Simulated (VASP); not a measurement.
**BiSe: density of states with PBE**

Sheet: BiSe, a sheet with vacuum.

```
Bi Se
1.0
     4.10020    0.00000    0.00000
     0.00000    4.10020    0.00000
     0.00000    0.00000   23.80000
Bi Se
1 1
Direct
  0.50000 0.50000 0.29412
  0.00000 0.00000 0.29412
```

The cell was built by a generator and needn't be a form met in nature.

- Program: VASP 6.6.1
- Task: density of states
- Functional: PBE
- Potentials or basis: VASP PAW PBE potentials, release 64 (Bi_d, Se)
- Cutoff: 520 eV
- k mesh: 14 × 14 × 1
- Occupations: gaussian, width 0.1 eV
- Spin: no spin polarisation
- Dipole correction: yes
- k mesh for the DOS: 21 × 21 × 1
- Occupations for the DOS: tetrahedron
- Further INCAR settings: ALGO = Fast; EDIFF = 1e-07; NBANDS = 18

* Valence electrons inside the program's atomic spheres: Bi 12.66; Se 3.78

Levels at points of the mesh, in eV from the Fermi level:
```
           k point  band 6  band 7  band 8  band 9  band 10  band 11  band 12  band 13  band 14  band 15
(0.00, 0.00, 0.00)  -14.28   -8.83   -3.66   -3.66    -3.41     1.44     3.33     4.02     4.37     4.37
```

States per cell in windows of 1 eV (zero at the Fermi level; states under -8 eV left out):
```csv
from (eV),total,Se2_p,Bi1_p,Bi1_d,Se2_d,Bi1_s,Se2_s
-8.0,0.00,0.00,0.00,0.00,0.00,0.00,0.00
-7.0,0.00,0.00,0.00,0.00,0.00,0.00,0.00
-6.0,0.52,0.15,0.10,0.00,0.00,0.00,0.00
-5.0,0.84,0.25,0.16,0.01,0.00,0.01,0.01
-4.0,1.44,0.48,0.23,0.01,0.00,0.02,0.01
-3.0,2.08,0.79,0.19,0.02,0.00,0.04,0.01
-2.0,1.19,0.54,0.05,0.02,0.00,0.06,0.01
-1.0,0.97,0.05,0.39,0.00,0.01,0.00,0.00
0.0,1.65,0.19,0.63,0.01,0.02,0.01,0.04
1.0,0.87,0.16,0.30,0.01,0.02,0.01,0.02
2.0,0.64,0.14,0.21,0.01,0.01,0.01,0.02
3.0,1.37,0.22,0.28,0.02,0.03,0.02,0.01
4.0,2.26,0.23,0.25,0.03,0.03,0.01,0.01
5.0,4.22,0.15,0.15,0.09,0.07,0.01,0.00
6.0,3.47,0.03,0.06,0.04,0.04,0.01,0.00
7.0,0.62,0.00,0.01,0.01,0.01,0.00,0.00
```

Run time: 13 min on 1 thread of Intel(R) Xeon(R) Platinum 8488C (Sapphire Rapids), with other jobs on the host, peak memory 0.71 GiB.

Caveat: spin-orbit coupling is left out, which moves the levels of the heavy elements.
